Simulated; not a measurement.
## Relaxing tungsten (beta-Sn type)

These are results of DFT, r2SCAN, plane waves (500 eV) with PAW, scalar-relativistic, not measurements. The PAW files were generated under PBE, with cores re-solved for the functional.

k-point mesh 13×13×9, Fermi-Dirac smearing 0.1 eV, no spin polarisation. Cell and atoms relax.

Starting structure:

```yaml
crystal:
  lattice:
    - [-2.4791836024, 2.4791836024, 1.3536342469]
    - [2.4791836024, -2.4791836024, 1.3536342469]
    - [2.4791836024, 2.4791836024, -1.3536342469]
  atoms:
    - { symbol: W, position: [0.0, 0.0, 0.0] }
    - { symbol: W, position: [0.75, 0.25, 0.5] }
hamiltonian:
  xc: r2scan
  pseudopotentials:
    kind: paw
    paw:
      W: "pseudopotentials/W.paw"
basis:
  ecutwfc: 500
  fft_grid_basis: typed
kpoints:
  mp_grid: { grid: [13, 13, 9], shift: [0, 0, 0] }
magnetization:
  spin_polarized: false
scf:
  occupations: { method: fermi_dirac, width: 0.1 }
relax:
  max_steps: 60
  f_tol: 0.01
  cell: {}
```

Question: The pressure at the start is 10.8 GPa. By how much does the volume change?

Answer: From 16.64 to 16.24 Å³ per atom, -2.4 %. The final cell has a = 2.678 Å, b = 5.387 Å, c = 9.007 Å.

The cell has left the beta-Sn structure type; it ends in Fddd.

Question: How much energy does the relaxation gain?

Answer: 920.3 meV per atom.

The k-point mesh keeps fewer symmetry operations than the starting structure has, so the cell can leave it.

Timing: the r2SCAN relaxation behind this (2 atoms in its input) took 8.8 min on one thread of Intel Xeon Platinum 8259CL (Skylake/Cascade Lake). Command: `dft run input.yaml --threads 1 --pin off --max-ram 3584MiB --backend cpu --events-out ev --progress --plain --runs-dir out`. The host was shared, so the time is rough. The program was a development build.
